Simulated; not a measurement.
Level of theory: DFT PBE, scalar-relativistic, plane waves, PAW. Settings: cutoff 420 eV, Γ-centred meshes spaced at most about 0.3 Å⁻¹, and about 0.25 Å⁻¹ or finer for metals (2π included), Gaussian smearing. No spin polarisation.

Temperature and zero-point effects are left out.

Question: Order these relaxed structures of RbS3 by energy, lowest first, with the energy over the lowest of them.
A.

```
CELL_PARAMETERS angstrom
-2.11621 2.11621 5.04959
2.11621 -2.11621 5.04959
2.11621 2.11621 -5.04959
ATOMIC_POSITIONS crystal
Rb 0.00000 0.00000 0.00000
S 0.50000 0.50000 0.00000
S 0.25000 0.75000 0.50000
S 0.75000 0.25000 0.50000
```

B.

```
CELL_PARAMETERS angstrom
0.00000 3.57922 3.57922
3.57922 0.00000 3.57922
3.57922 3.57922 0.00000
ATOMIC_POSITIONS crystal
Rb 0.00000 0.00000 0.00000
S 0.50000 0.50000 0.50000
S 0.25000 0.25000 0.25000
S 0.75000 0.75000 0.75000
```

Answer: A (0 meV/atom), B (78 meV/atom). Forms: A I4/mmm; B BiF3 (D0_3) type, Fm-3m. Counting S atoms around Rb (those within 1.25 times the shortest such distance or 1.15 times the sum of covalent radii; a plus sign parts nearer from farther groups): A has Rb 4+8; B has Rb 8+6. Both come from invented guesses. The lowest form computed isn't among them: it has the anti-Na3As type, space group P6_3/mmc (No. 194), 32.5 Å³/atom and lies 0.31 eV/atom below the best shown. Even the lowest of the cells shown lies +0.55 eV/atom against the elements.

In I4/mmm, Fm-3m an odd number of electrons in the primitive cell allows no gap without spin; a larger cell or a magnetic state could open one. A magnetic state wasn't ruled out in cells without spin, among them I4/mmm, Fm-3m. Cells relaxed within their symmetry can be saddle points. Some candidate types were left out of the draw beforehand, so a known form may be missing.
